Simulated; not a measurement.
Method: DFT PBE, scalar-relativistic, plane waves, PAW. All cells share a 420 eV cutoff and Γ-centred k meshes spaced at most about 0.3 Å⁻¹ (about 0.25 or finer for metals, 2π included). Spin is collinear in cells that carry moments; the others ran without spin or lost their moments.

Temperature and zero-point effects are left out.

Problem. Order these relaxed structures of NiGe2O3 by energy, lowest first, with the energy over the lowest of them.
A. (parallel moments up to 1.4 μB) Space group P4mm (No. 99), tetragonal, a = 3.518 Å, c = 6.516 Å. Ge on its first site is surrounded by 4 O at 2.49 Å and 1 Ge at 2.65 Å; Ge on its second site has 4 O at 1.97 Å and 1 Ge at 2.65 Å; around Ni lie 5 O at 1.97–2.01 Å; O on a site of symmetry 4mm has 1 Ni at 1.97 Å and 4 Ge at 2.49 Å; 1 more site not described.
B. (no moments) Space group Amm2 (No. 38), orthorhombic, a = 2.823 Å, b = 7.070 Å, c = 7.557 Å. Ni is surrounded by 2 Ge at 2.26 Å and 1 Ge at 2.52 Å; Ge on its first site has 2 O at 1.98 Å, 2 Ni at 2.26 Å and 2 O at 2.31 Å; Ge on its second site is surrounded by 5 O at 1.89–1.91 Å and 1 Ni at 2.52 Å; O on a site of symmetry mm2 is surrounded by 3 Ge at 1.89–1.98 Å; 1 more site not described.
C. (no moments) Space group R-3m (No. 166), trigonal, a = 5.584 Å, c = 8.480 Å. Ni is surrounded by 6 O at 2.14 Å and 2 Ge at 2.59 Å; Ge is surrounded by 3 O at 1.99 Å and 1 Ni at 2.59 Å; O is surrounded by 2 Ge at 1.99 Å and 2 Ni at 2.14 Å.
D. (parallel moments up to 0.8 μB) Space group Immm (No. 71), orthorhombic, a = 2.956 Å, b = 4.051 Å, c = 13.294 Å. Around Ge lie 2 O at 2.09 Å and 2 O at 2.35 Å; around Ni lie 6 O at 1.97–2.03 Å; O on a site of symmetry mmm is surrounded by 2 Ni at 2.03 Å and 4 Ge at 2.35 Å; around O on a site of symmetry mm2 lie 2 Ni at 1.97 Å and 2 Ge at 2.09 Å.
E. (no moments) Space group P3m1 (No. 156), trigonal, a = 2.873 Å, c = 10.785 Å. Ni has 3 Ge at 2.41 Å, 3 O at 2.64 Å, 1 O at 2.82 Å and 6 Ni at 2.87 Å; Ge on its first site has 6 O at 1.99–2.08 Å; Ge on its second site is surrounded by 3 O at 1.97 Å and 3 Ni at 2.41 Å; O on its first site has 3 Ge at 2.08 Å, 1 O at 2.35 Å and 3 Ni at 2.64 Å; 2 more sites not described.

Solution. B (0 meV/atom), C (38 meV/atom), D (58 meV/atom), A (90 meV/atom), E (102 meV/atom). All come from invented guesses.

The k mesh leaves some 4 meV/atom of noise in the energy of each metallic cell. No dispersion correction is applied, so the spacing and binding between layers, chains or molecules are poorly described (Immm, P3m1), and this can change margins and order among such cells. In such compounds of Ni a zero gap at this level may well be an artefact, since no Hubbard U is applied. A magnetic state wasn't ruled out in cells without spin, among them Amm2, R-3m. The magnetic state reached may not be the lowest. Cells relaxed within their symmetry can be saddle points. Some types were kept out of the candidates beforehand, so the set may lack a known form.
